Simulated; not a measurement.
Structure search for SnTeO4

Level of theory: DFT PBE, scalar-relativistic, plane waves, PAW. Settings: cutoff 420 eV, Γ-centred meshes spaced at most about 0.3 Å⁻¹, and about 0.25 Å⁻¹ or finer for metals (2π included), Gaussian smearing. No spin polarisation.

The zero of energy is the elements' standard structures at the same level (O₂ as a molecule); no fitted shifts are applied. The references include grey tin.

These are static total energies at zero pressure. The comparison covers the computed candidates alone. No dispersion correction is applied, so the spacing and binding between layers, chains or molecules are poorly described (P2_1), and this can change margins and order among such cells. Spin–orbit coupling, which can matter for Te, is left out. Kohn–Sham gaps at this level usually fall short of measured ones. The missing spin–orbit coupling can work the other way here. The zero gap of P4/mmm at 11.3 Å³/atom, P4mm, F-43m may come from the functional, which often closes small gaps. The reference form of Te is held partly by dispersion forces, which this level lacks.

Invented guesses were relaxed alike, and ends that match in structure were merged. ΔE counts from the first row. Coordination counts O atoms around Sn and Te (those within 1.25 times the shortest such distance or 1.15 times the sum of covalent radii; a plus sign parts nearer from farther groups; the shortest distance is added where it is long for a bond). The ends were matched against large subsets of the Crystallography Open Database and the Materials Project, so a missing match doesn't prove that a structure is unreported.

| # | reached from | type and space group | atoms | Å³/atom | coordination | ΔE (meV/atom) | gap on mesh (eV) | in databases |
| --- | --- | --- | --- | --- | --- | --- | --- | --- |
| 1 | a relaxed cell, shaken at random and relaxed again | P2_1 (No. 4) | 12 | 15.7 | Sn 5, Te 3 | 0 | 2.60 | no match |
| 2 | CePrO4 type (P4/mmm) | P4/mmm (No. 123) | 6 | 12.2 | Sn 8, Te 8 | 185 | 0.31 | no match |
| 3 | Zr4FeCo type (I422) | I422 (No. 97) | 6 | 12.3 | Sn 8, Te 8 | 736 | 0.00 | no match |
| 4 | Ti4CuAg type (P4/mmm) | P4/mmm (No. 123) | 6 | 11.3 | Sn 2+8, Te 2+8 | 974 | 0.00 | no match |
| 5 | random cell | P4mm (No. 99) | 6 | 17.0 | Sn 8 from 2.9 Å, Te 4 | 1199 | 0.00 | no match |
| 6 | HoZrCo4 type (F-43m) | F-43m (No. 216) | 6 | 12.7 | Sn 12 from 2.8 Å, Te 12 from 2.8 Å | 2183 | 0.00 | no match |

The lowest: Space group P2_1 (No. 4), monoclinic, a = 4.420 Å, b = 7.191 Å, c = 6.131 Å, β = 104.3°. Sn is surrounded by 5 O at 1.99–2.13 Å and 1 O at 2.53 Å; Te has 3 O at 1.92–1.94 Å; O on its first site is surrounded by 1 Te at 1.94 Å and 1 Sn at 2.12 Å; O on its second site has 1 Te at 1.94 Å, 1 Sn at 2.11 Å and 1 Sn at 2.53 Å; O on its third site is surrounded by 1 Te at 1.92 Å and 1 Sn at 2.13 Å; 1 more site not described. Its energy over the elements is −1.181 eV/atom. Whether it is stable depends on the other phases of the system, which aren't compared here. An observed structure of this formula, if there is one, may be missing.

Space group P2_1 (No. 4). a = 4.420 Å, b = 7.191 Å, c = 6.131 Å, α = 90.00°, β = 104.30°, γ = 90.00°
| atom | site | symmetry | x | y | z |
| --- | --- | --- | --- | --- | --- |
| Sn | 2a | 1 | 0.0840 | 0.7055 | 0.4621 |
| Te | 2a | 1 | 0.5093 | 0.0218 | 0.9159 |
| O | 2a | 1 | 0.3860 | 0.7829 | 0.7749 |
| O | 2a | 1 | 0.5033 | 0.1673 | 0.6484 |
| O | 2a | 1 | 0.9139 | 0.6069 | 0.1272 |
| O | 2a | 1 | 0.9489 | 0.9656 | 0.3799 |

The second: Space group P4/mmm (No. 123), tetragonal, a = 3.709 Å, c = 5.312 Å. Around Sn lie 8 O at 2.25 Å; around Te lie 8 O at 2.31 Å; around O lie 2 Sn at 2.25 Å, 2 Te at 2.31 Å and 6 O at 2.55–2.76 Å. Counting O atoms around Sn and Te, the first has Sn 5, Te 3 and the second has Sn 8, Te 8. Shaken at random and relaxed again, row 2 falls into row 1, 185 meV/atom lower, so it is a saddle point or a shallow minimum. Cells without such a test can be saddle points.

```xyz
6
Lattice="3.7092 0.0000 0.0000 0.0000 3.7092 0.0000 0.0000 0.0000 5.3121" Properties=species:S:1:pos:R:3 pbc="T T T"
Sn    1.8546    1.8546    2.6560
Te    0.0000    0.0000    0.0000
O     1.8546    0.0000    3.9296
O     0.0000    1.8546    1.3825
O     1.8546    0.0000    1.3825
O     0.0000    1.8546    3.9296
```

Some types were kept out of the candidates beforehand, so the set may lack a known form.
